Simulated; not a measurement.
Computed with DFT PBE, scalar-relativistic, plane waves, PAW. Settings: cutoff 420 eV, Γ-centred meshes spaced at most about 0.3 Å⁻¹ (2π included), Gaussian smearing. No spin polarisation.

These are static total energies at zero pressure.

Compare these two cells of Be2S3, each relaxed at this level.

A.

```yaml
crystal:
  lattice:
    - [3.06358, -1.71394, 0.00000]
    - [3.06358, 1.71394, 0.00000]
    - [-2.14353, 0.00000, 17.80811]
  atoms:
    - { symbol: Be, position: [0.67031, 0.67031, 0.15057] }
    - { symbol: Be, position: [0.32969, 0.32969, 0.84943] }
    - { symbol: Be, position: [0.18207, 0.18207, 0.54475] }
    - { symbol: Be, position: [0.81793, 0.81793, 0.45525] }
    - { symbol: S, position: [0.35205, 0.35205, 0.17791] }
    - { symbol: S, position: [0.13682, 0.13682, 0.42149] }
    - { symbol: S, position: [0.79235, 0.79235, 0.03966] }
    - { symbol: S, position: [0.64795, 0.64795, 0.82209] }
    - { symbol: S, position: [0.86318, 0.86318, 0.57851] }
    - { symbol: S, position: [0.20765, 0.20765, 0.96034] }
```

B.

```yaml
crystal:
  lattice:
    - [6.58105, 0.00000, 0.00000]
    - [0.00000, 3.51175, 0.00000]
    - [-0.16945, 0.00000, 6.96838]
  atoms:
    - { symbol: Be, position: [0.81163, 0.46086, 0.97804] }
    - { symbol: Be, position: [0.81163, 0.53914, 0.47804] }
    - { symbol: Be, position: [0.18896, 0.03549, 0.74802] }
    - { symbol: Be, position: [0.18896, 0.96451, 0.24802] }
    - { symbol: S, position: [0.64567, 0.37532, 0.72261] }
    - { symbol: S, position: [0.64567, 0.62468, 0.22261] }
    - { symbol: S, position: [0.35332, 0.53291, 0.80625] }
    - { symbol: S, position: [0.35332, 0.46709, 0.30625] }
    - { symbol: S, position: [0.00051, 0.96674, 0.99551] }
    - { symbol: S, position: [0.00051, 0.03326, 0.49551] }
```

Task: Which is lower in energy, and by how much?

Result: B is lower, by 14 meV/atom. A has space group C2/m (No. 12), 18.7 Å³/atom and a gap of 0.53 eV on its mesh; B has space group Pc (No. 7), 16.1 Å³/atom and a gap of 1.31 eV. Counting S atoms around Be (those within 1.25 times the shortest such distance or 1.15 times the sum of covalent radii, 1.27 where that leaves under three), A and B both have Be 4. A holds S–S chains (shortest 2.25 Å); B holds S–S pairs (shortest 2.10 Å). Origin: A, invented; B, invented, then shaken at random and relaxed again.

No dispersion correction is applied, so the spacing and binding between layers, chains or molecules are poorly described (C2/m), and this can change margins and order among such cells. Kohn–Sham gaps at this level usually fall short of measured ones. Cells relaxed within their symmetry can be saddle points.
